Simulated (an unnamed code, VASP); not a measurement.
# Two plane-wave programs on TlBr

The input INCAR:

```
ALGO = Normal
EDIFF = 1E-6
ENCUT = 520
GGA = PE
ISIF = 2
ISMEAR = -1
LASPH = True
LCHARG = True
LELF = True
LREAL = False
LVHAR = True
LWAVE = False
NBANDS = 17
NELM = 100
PREC = Accurate
SIGMA = 0.02
```

Contents of KPOINTS:

```
k-points
0
Gamma
  6 6 6
```

POSCAR

```
TlBr
1.0
    4.0463608232     -0.0771815922     -0.0771815922
   -0.0771815922      4.0463608232     -0.0771815922
   -0.0771815922     -0.0771815922      4.0463608232
Tl Br
1 1
Direct
    0.0000000000      0.0000000000      0.0000000000
    0.5000000000      0.5000000000      0.5000000000
```

Input for the unnamed code:

```yaml
crystal:
  lattice:
    - [4.0463608232, -0.0771815922, -0.0771815922]
    - [-0.0771815922, 4.0463608232, -0.0771815922]
    - [-0.0771815922, -0.0771815922, 4.0463608232]
  atoms:
    - { symbol: Tl, position: [0.0, 0.0, 0.0] }
    - { symbol: Br, position: [0.5, 0.5, 0.5] }
kpoints:
  mp_grid: { grid: [6, 6, 6] }
  band_path:
    path: [[0.0, 0.0, 0.0], [0.0, 0.5, 0.0], [0.5, 0.5, 0.0], [0.5, 0.5, 0.5]]
    npoints: 1
hamiltonian:
  xc: pbe
scf:
  occupations: { method: fermi_dirac, width: 0.02 }
  n_extra_bands: 4
output:
  forces: true
  stress: true
  eigenvalues: true
```

Change from the starting cell: epitaxial_111 strain +3.2%.

Alike in both runs: task single point; functional PBE; k mesh 6 × 6 × 6; occupations fermi-dirac, width 0.02 eV; no spin polarisation.

|  | VASP | unnamed code |
| --- | --- | --- |
| version | VASP 6.6.1 | unnamed code |
| potentials or method | VASP PAW PBE potentials, release 64 (Tl_d, Br) | plane waves, PAW |
| plane-wave cutoff (eV) | 520 | 420 |
| valence electrons in the cell | 20 | 20 |

The unnamed code gave:

| Item | Value |
| --- | --- |
| gap on the k mesh at the Fermi level (eV) | 1.94 |
| pressure (GPa) | 0.2 |
| largest component of the traceless stress (GPa) | 0.31 |

Which values does VASP return?

gap on the k mesh at the Fermi level (eV): 1.95; pressure (GPa): 0.2; largest component of the traceless stress (GPa): 0.31.

Caveats: spin-orbit coupling is left out, which as a rule narrows the gap of such compounds by several tenths of an eV. A k mesh can miss the band edges.
